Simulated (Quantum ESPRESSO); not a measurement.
# In2Se2, 1 layer: a series in biaxial strain, part 7 of 9

Aim: how the results for In2Se2, 1 layer change with biaxial strain.

Quantum ESPRESSO 7.5; plane-wave DFT, PBE, GBRV ultrasoft pseudopotentials.

So far. Step 8 (Band structure, -4 %): Along this path the valence top lies at Γ and the conduction bottom at Γ. Step 9 (Relaxation with pw.x, -3 %): The relaxation lowers the energy by 8 meV an atom.

### 11. SCF with pw.x, -3 %

Level of this step: plane-wave DFT, PBE, PseudoDojo fully relativistic norm-conserving pseudopotentials (Quantum ESPRESSO 7.5).

File m1.soc.in:

```
&control
  prefix = 'm1.soc'
  outdir = './out'
  pseudo_dir = './pseudo'
  calculation = 'scf'
  tprnfor = .true.
/
&system
  ibrav = 0
  nat = 4
  ntyp = 2
  ecutwfc = 78
  ecutrho = 312
  occupations = 'smearing'
  smearing = 'fd'
  degauss = 0.002
  noncolin = .true.
  lspinorb = .true.
  nbnd = 64
/
&electrons
  conv_thr = 1e-07
  mixing_beta = 0.4
  electron_maxstep = 120
  mixing_mode = 'plain'
/
ATOMIC_SPECIES
  Se  78.9710  Se.dojo-fr-pbe-0.4-standard.upf
  In  114.8180  In.dojo-fr-pbe-0.4-standard.upf
CELL_PARAMETERS angstrom
  3.95822780340000 0.00000000000000 0.00000000000000
  -1.97911390170000 3.42792583229000 0.00000000000000
  0.00000000000000 0.00000000000000 20.14290946400000
ATOMIC_POSITIONS crystal
  Se  0.333333333300 0.666666666700 0.363450995200
  In  0.000000000000 0.000000000000 0.430142454300
  In  0.000000000000 0.000000000000 0.569857545700
  Se  0.333333333300 0.666666666700 0.636549004800
K_POINTS automatic
  6 6 1 0 0 0
```

Launch:

```
OMP_NUM_THREADS=1 mpirun -n 16 pw.x -nk 2 -in m1.soc.in > m1.soc.out
```

The log of the run:

```text
[banner, memory and clock lines left out]
Program PWSCF v.7.5 starts
[...]
Message from routine setup:
[...]
number of electrons       =        58.00
     number of Kohn-Sham states=           64
     kinetic-energy cutoff     =      78.0000  Ry
     charge density cutoff     =     312.0000  Ry
[...]
number of k points=     7  Fermi-Dirac smearing, width (Ry)=  0.0020
[...]
Dense  grid:   171431 G-vectors     FFT dimensions: (  45,  45, 216)
[...]
negative rho (up, down):  9.280E-06 0.000E+00
     Starting wfcs are   72 randomized atomic wfcs
[...]
negative rho (up, down):  2.975E-06 0.000E+00
[...]
estimated scf accuracy    <       0.15117849 Ry
[...]
negative rho (up, down):  1.952E-06 0.000E+00
[...]
estimated scf accuracy    <       0.09648248 Ry
[...]
negative rho (up, down):  5.162E-07 0.000E+00
[...]
estimated scf accuracy    <       0.00810278 Ry
[...]
negative rho (up, down):  1.016E-08 0.000E+00
[...]
estimated scf accuracy    <       0.00149996 Ry
[...]
estimated scf accuracy    <       0.00012249 Ry
[...]
estimated scf accuracy    <       0.00000668 Ry
[...]
estimated scf accuracy    <       0.00000523 Ry
[...]
estimated scf accuracy    <       0.00000065 Ry
[...]
the Fermi energy is     0.3361 ev
!    total energy              =    -750.68765918 Ry
     estimated scf accuracy    <       0.00000002 Ry
     smearing contrib. (-TS)   =      -0.00000000 Ry
     internal energy E=F+TS    =    -750.68765918 Ry
[...]
one-electron contribution =   -2435.16946255 Ry
     hartree contribution      =    1226.33790603 Ry
     xc contribution           =    -176.92500245 Ry
     ewald contribution        =     635.06889979 Ry
     convergence has been achieved in   9 iterations
[...]
Total force =     0.000525     Total SCF correction =     0.000801
[...]
```

Elapsed: 30 s, on 16 MPI ranks of Arm Neoverse V2, shared host; peak memory 1.9 GiB; 7.9 min of CPU time.

Numbers from this step:

```
free energy                          : -10213.6259 eV
Fermi energy                         : 0.3361 eV
valence top, on the run's zero       : -0.5735 eV
conduction bottom, on the run's zero : 1.295 eV
gap by band count                    : 1.868 eV
```

### 12. Relaxation with pw.x, 3 %

Level of this step: plane-wave DFT, PBE, GBRV ultrasoft pseudopotentials (Quantum ESPRESSO 7.5).

File m7.relax.in:

```
&control
  prefix = 'm7.relax'
  outdir = './out'
  pseudo_dir = './pseudo'
  nstep = 40
  forc_conv_thr = 0.0003
  calculation = 'relax'
  tstress = .true.
/
&system
  ibrav = 0
  nat = 4
  ntyp = 2
  ecutwfc = 50
  ecutrho = 250
  occupations = 'smearing'
  smearing = 'fd'
  degauss = 0.002
/
&electrons
  conv_thr = 1e-09
  mixing_beta = 0.4
  electron_maxstep = 120
  mixing_mode = 'plain'
/
&ions
/
ATOMIC_SPECIES
  Se  78.9710  se_pbe_v1.uspp.F.UPF
  In  114.8180  in_pbe_v1.4.uspp.F.UPF
CELL_PARAMETERS angstrom
  4.20306663660000 0.00000000000000 0.00000000000000
  -2.10153331830000 3.63996248171000 0.00000000000000
  0.00000000000000 0.00000000000000 20.14290946400000
ATOMIC_POSITIONS crystal
  Se  0.333333333300 0.666666666700 0.366554291900
  In  0.000000000000 0.000000000000 0.429924691000
  In  0.000000000000 0.000000000000 0.570075309000
  Se  0.333333333300 0.666666666700 0.633445708100
K_POINTS automatic
  12 12 1 0 0 0
```

Launch:

```
OMP_NUM_THREADS=1 mpirun -n 16 pw.x -nk 8 -in m7.relax.in > m7.relax.out
```

The log of the run:

```text
[banner, memory and clock lines left out]
Program PWSCF v.7.5 starts
[...]
Message from routine setup:
[...]
number of electrons       =        38.00
     number of Kohn-Sham states=           23
     kinetic-energy cutoff     =      50.0000  Ry
     charge density cutoff     =     250.0000  Ry
[...]
number of k points=    19  Fermi-Dirac smearing, width (Ry)=  0.0020
[...]
Dense  grid:   138647 G-vectors     FFT dimensions: (  40,  40, 192)
[...]
negative rho (up, down):  5.076E-04 0.000E+00
     Starting wfcs are   26 randomized atomic wfcs
[...]
negative rho (up, down):  4.363E-04 0.000E+00
[...]
estimated scf accuracy    <       3.87881938 Ry
[...]
negative rho (up, down):  4.804E-04 0.000E+00
[...]
estimated scf accuracy    <       0.05341589 Ry
[...]
negative rho (up, down):  5.211E-04 0.000E+00
[...]
estimated scf accuracy    <       0.02059478 Ry
[...]
negative rho (up, down):  5.505E-04 0.000E+00
[...]
estimated scf accuracy    <       0.00650525 Ry
[...]
negative rho (up, down):  5.643E-04 0.000E+00
[...]
estimated scf accuracy    <       0.00053976 Ry
[...]
negative rho (up, down):  5.750E-04 0.000E+00
[...]
estimated scf accuracy    <       0.00006362 Ry
[...]
negative rho (up, down):  5.795E-04 0.000E+00
[...]
estimated scf accuracy    <       0.00001084 Ry
[...]
negative rho (up, down):  5.820E-04 0.000E+00
[...]
estimated scf accuracy    <       0.00000262 Ry
[...]
negative rho (up, down):  5.839E-04 0.000E+00
[...]
estimated scf accuracy    <       0.00000009 Ry
[...]
negative rho (up, down):  5.851E-04 0.000E+00
[...]
estimated scf accuracy    <       0.00000004 Ry
[...]
negative rho (up, down):  5.857E-04 0.000E+00
[...]
estimated scf accuracy    <          8.9E-09 Ry
[...]
negative rho (up, down):  5.868E-04 0.000E+00
[...]
the Fermi energy is    -0.9300 ev
!    total energy              =    -354.31236407 Ry
     estimated scf accuracy    <          2.1E-10 Ry
     smearing contrib. (-TS)   =      -0.00000000 Ry
     internal energy E=F+TS    =    -354.31236407 Ry
[...]
one-electron contribution =   -1037.50856225 Ry
     hartree contribution      =     533.40154092 Ry
     xc contribution           =    -134.82384707 Ry
     ewald contribution        =     284.61850433 Ry
     convergence has been achieved in  12 iterations
     negative rho (up, down):  5.868E-04 0.000E+00
[...]
Total force =     0.028752     Total SCF correction =     0.000076
[...]
negative rho (up, down):  5.868E-04 0.000E+00
[...]
negative rho (up, down):  5.891E-04 0.000E+00
[...]
negative rho (up, down):  5.873E-04 0.000E+00
[...]
estimated scf accuracy    <       0.00028484 Ry
[...]
negative rho (up, down):  5.878E-04 0.000E+00
[...]
estimated scf accuracy    <       0.00025850 Ry
[...]
negative rho (up, down):  5.880E-04 0.000E+00
[...]
estimated scf accuracy    <       0.00000143 Ry
[...]
negative rho (up, down):  5.881E-04 0.000E+00
[...]
estimated scf accuracy    <       0.00000051 Ry
[...]
negative rho (up, down):  5.882E-04 0.000E+00
[...]
estimated scf accuracy    <       0.00000002 Ry
[...]
negative rho (up, down):  5.883E-04 0.000E+00
[...]
estimated scf accuracy    <          2.9E-09 Ry
[...]
negative rho (up, down):  5.884E-04 0.000E+00
[...]
the Fermi energy is    -0.9293 ev
!    total energy              =    -354.31306271 Ry
     estimated scf accuracy    <          1.9E-10 Ry
     smearing contrib. (-TS)   =      -0.00000000 Ry
     internal energy E=F+TS    =    -354.31306271 Ry
[...]
one-electron contribution =   -1037.20955950 Ry
     hartree contribution      =     533.26007846 Ry
     xc contribution           =    -134.83139583 Ry
     ewald contribution        =     284.46781417 Ry
     convergence has been achieved in   7 iterations
     negative rho (up, down):  5.884E-04 0.000E+00
[...]
Total force =     0.020009     Total SCF correction =     0.000007
[...]
negative rho (up, down):  5.884E-04 0.000E+00
[...]
negative rho (up, down):  5.913E-04 0.000E+00
[...]
negative rho (up, down):  5.900E-04 0.000E+00
[...]
estimated scf accuracy    <       0.00023436 Ry
[...]
negative rho (up, down):  5.906E-04 0.000E+00
[...]
estimated scf accuracy    <       0.00020860 Ry
[...]
negative rho (up, down):  5.909E-04 0.000E+00
[...]
estimated scf accuracy    <       0.00000152 Ry
[...]
negative rho (up, down):  5.911E-04 0.000E+00
[...]
estimated scf accuracy    <       0.00000053 Ry
[...]
negative rho (up, down):  5.912E-04 0.000E+00
[...]
estimated scf accuracy    <       0.00000002 Ry
[...]
negative rho (up, down):  5.914E-04 0.000E+00
[...]
estimated scf accuracy    <          3.6E-09 Ry
[...]
negative rho (up, down):  5.915E-04 0.000E+00
[...]
estimated scf accuracy    <          1.7E-10 Ry
[...]
negative rho (up, down):  5.915E-04 0.000E+00
[...]
estimated scf accuracy    <          7.2E-11 Ry
[...]
negative rho (up, down):  5.916E-04 0.000E+00
[...]
the Fermi energy is    -0.9175 ev
!    total energy              =    -354.31353913 Ry
     estimated scf accuracy    <          4.6E-12 Ry
     smearing contrib. (-TS)   =      -0.00000000 Ry
     internal energy E=F+TS    =    -354.31353913 Ry
[...]
one-electron contribution =   -1037.26860217 Ry
     hartree contribution      =     533.29725618 Ry
     xc contribution           =    -134.83972780 Ry
     ewald contribution        =     284.49753466 Ry
     convergence has been achieved in   9 iterations
     negative rho (up, down):  5.916E-04 0.000E+00
[...]
Total force =     0.011843     Total SCF correction =     0.000011
[...]
negative rho (up, down):  5.916E-04 0.000E+00
[...]
negative rho (up, down):  5.975E-04 0.000E+00
[...]
negative rho (up, down):  5.950E-04 0.000E+00
[...]
estimated scf accuracy    <       0.00023564 Ry
[...]
negative rho (up, down):  5.955E-04 0.000E+00
[...]
estimated scf accuracy    <       0.00020303 Ry
[...]
negative rho (up, down):  5.958E-04 0.000E+00
[...]
estimated scf accuracy    <       0.00000226 Ry
[...]
negative rho (up, down):  5.961E-04 0.000E+00
[...]
estimated scf accuracy    <       0.00000060 Ry
[...]
negative rho (up, down):  5.963E-04 0.000E+00
[...]
estimated scf accuracy    <       0.00000004 Ry
[...]
negative rho (up, down):  5.965E-04 0.000E+00
[...]
estimated scf accuracy    <       0.00000035 Ry
[...]
negative rho (up, down):  5.993E-04 0.000E+00
[...]
estimated scf accuracy    <       0.00000007 Ry
[...]
negative rho (up, down):  5.994E-04 0.000E+00
[...]
estimated scf accuracy    <          3.4E-09 Ry
[...]
negative rho (up, down):  5.995E-04 0.000E+00
[...]
estimated scf accuracy    <          6.3E-10 Ry
[...]
negative rho (up, down):  5.995E-04 0.000E+00
[...]
estimated scf accuracy    <          5.2E-11 Ry
[...]
negative rho (up, down):  5.996E-04 0.000E+00
[...]
the Fermi energy is    -0.9022 ev
!    total energy              =    -354.31392764 Ry
     estimated scf accuracy    <          3.9E-12 Ry
     smearing contrib. (-TS)   =      -0.00000000 Ry
     internal energy E=F+TS    =    -354.31392764 Ry
[...]
one-electron contribution =   -1040.26088418 Ry
     hartree contribution      =     534.80228714 Ry
     xc contribution           =    -134.85768742 Ry
     ewald contribution        =     286.00235682 Ry
     convergence has been achieved in   8 iterations
     negative rho (up, down):  5.996E-04 0.000E+00
[...]
Total force =     0.006341     Total SCF correction =     0.000008
[...]
negative rho (up, down):  5.996E-04 0.000E+00
[...]
negative rho (up, down):  5.991E-04 0.000E+00
[...]
negative rho (up, down):  5.996E-04 0.000E+00
[...]
estimated scf accuracy    <       0.00010936 Ry
[...]
negative rho (up, down):  6.001E-04 0.000E+00
[...]
estimated scf accuracy    <       0.00006071 Ry
[...]
negative rho (up, down):  6.005E-04 0.000E+00
[...]
estimated scf accuracy    <       0.00000107 Ry
[...]
negative rho (up, down):  6.007E-04 0.000E+00
[...]
estimated scf accuracy    <       0.00000019 Ry
[...]
negative rho (up, down):  6.010E-04 0.000E+00
[...]
estimated scf accuracy    <       0.00000001 Ry
[...]
negative rho (up, down):  6.011E-04 0.000E+00
[...]
estimated scf accuracy    <          1.9E-09 Ry
[...]
negative rho (up, down):  6.012E-04 0.000E+00
[...]
estimated scf accuracy    <          2.2E-10 Ry
[...]
negative rho (up, down):  6.013E-04 0.000E+00
[...]
estimated scf accuracy    <          2.1E-11 Ry
[...]
negative rho (up, down):  6.014E-04 0.000E+00
[...]
the Fermi energy is    -0.9002 ev
!    total energy              =    -354.31401818 Ry
     estimated scf accuracy    <          1.8E-12 Ry
     smearing contrib. (-TS)   =      -0.00000000 Ry
     internal energy E=F+TS    =    -354.31401818 Ry
[...]
one-electron contribution =   -1042.56226129 Ry
     hartree contribution      =     535.95137822 Ry
     xc contribution           =    -134.86195071 Ry
     ewald contribution        =     287.15881559 Ry
     convergence has been achieved in   9 iterations
     negative rho (up, down):  6.014E-04 0.000E+00
[...]
Total force =     0.005539     Total SCF correction =     0.000010
[...]
negative rho (up, down):  6.014E-04 0.000E+00
[...]
negative rho (up, down):  6.006E-04 0.000E+00
[...]
negative rho (up, down):  6.015E-04 0.000E+00
[...]
estimated scf accuracy    <       0.00041358 Ry
[...]
negative rho (up, down):  6.023E-04 0.000E+00
[...]
estimated scf accuracy    <       0.00027112 Ry
[...]
negative rho (up, down):  6.028E-04 0.000E+00
[...]
estimated scf accuracy    <       0.00000268 Ry
[...]
negative rho (up, down):  6.033E-04 0.000E+00
[...]
estimated scf accuracy    <       0.00000063 Ry
[...]
negative rho (up, down):  6.037E-04 0.000E+00
[...]
estimated scf accuracy    <       0.00000003 Ry
[...]
negative rho (up, down):  6.040E-04 0.000E+00
[...]
estimated scf accuracy    <          3.4E-09 Ry
[...]
negative rho (up, down):  6.042E-04 0.000E+00
[...]
estimated scf accuracy    <          3.3E-10 Ry
[...]
negative rho (up, down):  6.043E-04 0.000E+00
[...]
estimated scf accuracy    <          2.6E-11 Ry
[...]
negative rho (up, down):  6.044E-04 0.000E+00
[...]
the Fermi energy is    -0.8980 ev
!    total energy              =    -354.31411604 Ry
     estimated scf accuracy    <          1.7E-12 Ry
     smearing contrib. (-TS)   =      -0.00000000 Ry
     internal energy E=F+TS    =    -354.31411604 Ry
[...]
one-electron contribution =   -1046.41712374 Ry
     hartree contribution      =     537.87486621 Ry
     xc contribution           =    -134.86783044 Ry
     ewald contribution        =     289.09597193 Ry
     convergence has been achieved in   9 iterations
     negative rho (up, down):  6.044E-04 0.000E+00
[...]
Total force =     0.003337     Total SCF correction =     0.000009
[...]
negative rho (up, down):  6.044E-04 0.000E+00
[...]
negative rho (up, down):  6.028E-04 0.000E+00
[...]
negative rho (up, down):  6.043E-04 0.000E+00
[...]
estimated scf accuracy    <       0.00021534 Ry
[...]
negative rho (up, down):  6.051E-04 0.000E+00
[...]
estimated scf accuracy    <       0.00013349 Ry
[...]
negative rho (up, down):  6.056E-04 0.000E+00
[...]
estimated scf accuracy    <       0.00000114 Ry
[...]
negative rho (up, down):  6.060E-04 0.000E+00
[...]
estimated scf accuracy    <       0.00000025 Ry
[...]
negative rho (up, down):  6.063E-04 0.000E+00
[...]
estimated scf accuracy    <       0.00000002 Ry
[...]
negative rho (up, down):  6.065E-04 0.000E+00
[...]
estimated scf accuracy    <          1.3E-09 Ry
[...]
negative rho (up, down):  6.066E-04 0.000E+00
[...]
estimated scf accuracy    <          2.4E-10 Ry
[...]
negative rho (up, down):  6.067E-04 0.000E+00
[...]
estimated scf accuracy    <          1.8E-11 Ry
[...]
negative rho (up, down):  6.068E-04 0.000E+00
[...]
the Fermi energy is    -0.8977 ev
!    total energy              =    -354.31414018 Ry
     estimated scf accuracy    <          1.1E-12 Ry
     smearing contrib. (-TS)   =      -0.00000000 Ry
     internal energy E=F+TS    =    -354.31414018 Ry
[...]
one-electron contribution =   -1048.93567206 Ry
     hartree contribution      =     539.13052109 Ry
     xc contribution           =    -134.87063480 Ry
     ewald contribution        =     290.36164559 Ry
     convergence has been achieved in   9 iterations
     negative rho (up, down):  6.068E-04 0.000E+00
[...]
Total force =     0.001011     Total SCF correction =     0.000005
[...]
negative rho (up, down):  6.068E-04 0.000E+00
[...]
negative rho (up, down):  6.065E-04 0.000E+00
[...]
negative rho (up, down):  6.066E-04 0.000E+00
[...]
estimated scf accuracy    <       0.00000063 Ry
[...]
negative rho (up, down):  6.066E-04 0.000E+00
[...]
estimated scf accuracy    <       0.00000053 Ry
[...]
negative rho (up, down):  6.066E-04 0.000E+00
[...]
estimated scf accuracy    <          7.0E-09 Ry
[...]
negative rho (up, down):  6.067E-04 0.000E+00
[...]
estimated scf accuracy    <          1.9E-09 Ry
[...]
negative rho (up, down):  6.067E-04 0.000E+00
[...]
estimated scf accuracy    <          1.1E-10 Ry
[...]
negative rho (up, down):  6.067E-04 0.000E+00
[...]
estimated scf accuracy    <          3.2E-11 Ry
[...]
negative rho (up, down):  6.067E-04 0.000E+00
[...]
the Fermi energy is    -0.8981 ev
!    total energy              =    -354.31414164 Ry
     estimated scf accuracy    <          9.1E-13 Ry
     smearing contrib. (-TS)   =      -0.00000000 Ry
     internal energy E=F+TS    =    -354.31414164 Ry
[...]
one-electron contribution =   -1048.88543831 Ry
     hartree contribution      =     539.10494195 Ry
     xc contribution           =    -134.86999744 Ry
     ewald contribution        =     290.33635216 Ry
     convergence has been achieved in   7 iterations
     negative rho (up, down):  6.067E-04 0.000E+00
[...]
Total force =     0.000404     Total SCF correction =     0.000001
[...]
negative rho (up, down):  6.067E-04 0.000E+00
[...]
```

Wall time 90 s (16 MPI ranks); peak memory 1.7 GiB.

Relaxation path:

```csv
step,energy less that of the first step (eV),largest force (eV/Å)
1,0.0000,0.3817
2,-0.0095,0.2779
3,-0.0160,0.1946
4,-0.0197,0.0860
5,-0.0204,0.1006
6,-0.0213,0.1076
7,-0.0225,0.0989
8,-0.0238,0.0604
9,-0.0242,0.0148
10,-0.0242,0.0055
```

The atoms that moved most (Å):

```csv
atom,dx,dy,dz,length
Se1,0.000,0.000,0.064,0.064
Se4,0.000,0.000,-0.064,0.064
```

The relaxation lowers the energy by 6 meV an atom.

Read from the output:

| Item | Value |
| --- | --- |
| free energy | -4820.6895 eV |
| Fermi energy | -0.8981 eV |

(Part 7 of 9 ends here.)

[Logs are printed without paths, hosts, clocks, repeated set-up lines and the standing remarks that a program may print on its own settings, such as how far it seeks lower states.]

[Hosts, paths, dates, database ids (printed as entryN), source tags and the programs' standing remarks are cut or masked in the printed files.]

[Maps of the electrostatic potential energy from the unnamed code leave out the sawtooth potential of an applied field or a dipole correction, so their vacuum need not be flat; planar profiles and work functions include it.]
